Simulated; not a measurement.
Input and command of a plane-wave DFT calculation:

```yaml
crystal:
  lattice:
    - [5.165518, -5.543822, -1.3e-05]
    - [-5.185933, -5.564396, 6.0e-06]
    - [0.010227, 5.554107, -6.502066]
  atoms:
    - { symbol: Hf, position: [0.7235873967, 0.4632014904, 0.5094045235] }
    - { symbol: Hf, position: [0.4632832924, 0.2022006189, 0.9913379931] }
    - { symbol: Hf, position: [0.2214092713, 0.9624719512, 0.5055306141] }
    - { symbol: Hf, position: [0.9647882661, 0.7048544718, 0.9968715682] }
    - { symbol: Hf, position: [0.7873925205, 0.0465849052, 0.5094188268] }
    - { symbol: Hf, position: [0.5296321834, 0.7895141838, 0.9913422581] }
    - { symbol: Hf, position: [0.2856967641, 0.5434331995, 0.5055419276] }
    - { symbol: Hf, position: [0.0336556459, 0.2923987749, 0.9968818035] }
    - { symbol: Hf, position: [0.9213104724, 0.1660851261, 0.2538123041] }
    - { symbol: Hf, position: [0.6612971695, 0.9046493143, 0.7411295008] }
    - { symbol: Hf, position: [0.4232729117, 0.6624985098, 0.2490604348] }
    - { symbol: Hf, position: [0.1706303738, 0.4086611545, 0.7506975351] }
    - { symbol: Hf, position: [0.3340768268, 0.0881003005, 0.2538149635] }
    - { symbol: Hf, position: [0.0814096706, 0.8368616866, 0.7411440062] }
    - { symbol: Hf, position: [0.8273634388, 0.5869366469, 0.2490665946] }
    - { symbol: Hf, position: [0.5816476106, 0.3424064777, 0.7507033574] }
    - { symbol: "N", position: [0.5013110744, 0.5007087454, 0.0010428322] }
    - { symbol: "N", position: [0.2516888121, 0.2510831506, 0.5017998965] }
    - { symbol: "N", position: [0.7485743701, 0.7479776101, 0.4955739293] }
    - { symbol: "N", position: [0.3748464209, 0.874249201, 0.7481200785] }
    - { symbol: "N", position: [0.8766729545, 0.3760688147, 0.7517655197] }
basis:
  ecutwfc: 420
kpoints:
  mp_grid: { grid: [5, 5, 5] }
hamiltonian:
  xc: pbe
scf:
  occupations: { method: gaussian, width: 0.1 }
  n_extra_bands: 10
output:
  forces: true
  stress: true
  eigenvalues: true
  populations: true
  dos:
    method: { smearing: { sigma: 0.1, scheme: gaussian } }
    projected: true
    de: 0.02
  write_density: true
  write_potential: true
  elf: true
  volumetric_format: npy
```

```bash
dft run input.yaml --threads 4 --pin off --max-ram 9216MiB --backend cpu --events-out ev --progress --plain --runs-dir out
```

Processor: AMD EPYC 9R45 96-Core Processor (Zen 5), 4 threads, on a host shared with other jobs.

How long does it run, and how much memory does it take?

About 70 s on 4 threads of AMD EPYC 9R45 96-Core Processor (Zen 5), on a shared host, peak memory 3.8 GiB. It solves 231 bands at 39 k points (the mesh reduced by symmetry) with about 7327 plane waves, in 10 SCF iterations.
